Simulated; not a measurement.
Two states of MnCO3

```
Mn C O
1.0
     5.97313    0.00000    0.00000
    -1.85979   -8.12085    0.00000
     0.00000    0.00000    9.75901
Mn C O
2 2 6
Cartesian
  5.1877 -1.4560 0.8552
  0.3740 -7.5476 1.9189
  2.8864 -6.5668 0.2485
  -0.1876 -4.3736 1.3690
  3.0142 -5.4215 0.8581
  2.2911 -7.5933 0.8039
  3.3244 -2.4631 1.3819
  -0.2983 -5.5103 0.7251
  0.2972 -3.4602 0.8047
  1.1557 -0.4757 0.4222
```

Method: r2SCAN; PAW, plane waves to 500 eV, 3×3×1 Γ-centred mesh, fermi-dirac occupations (width 0.1 eV), atoms fixed.

State A: Mn1 up, Mn2 down, O7 down (collinear spin). State B: Mn1 up, Mn2 up, O7 down, O10 down (collinear spin).

Question: Which state is lower, and how do they differ?

Answer: State B is lower by 6.8 meV an atom at zero smearing; in free energy at this smearing B lies -5.8 meV an atom from A. So small a gap isn't resolved on this mesh where a state is a metal.

| state | free energy (meV/atom) | largest moment in a small sphere (μB) | net moment (μB/cell) | gap on mesh (eV) | pressure (GPa) | largest force (eV/Å) |
| --- | --- | --- | --- | --- | --- | --- |
| A | 5.8 | 4.13 | 1.60 | 0.12 | -4.1 | 7.35 |
| B | 0.0 | 4.17 | 10.00 | 0.03 (under the smearing) | -3.8 | 7.53 |

Origin: a slab in vacuum, so it need not be a known compound. Caveats: the exchange-correlation potential is rough where the density is thin; semilocal functionals often miss the gap of such magnets; the k mesh is coarse if the cell is a metal; atoms or cell far from equilibrium; stress is the mean over slab and vacuum; the gap is not wide against the smearing.

Run times: of two timed runs behind this (inputs of 10 atoms), the shorter took 1.9 min of wall time and the longer 3.1 min, on 2 threads (processor not recorded). The program was a development build.
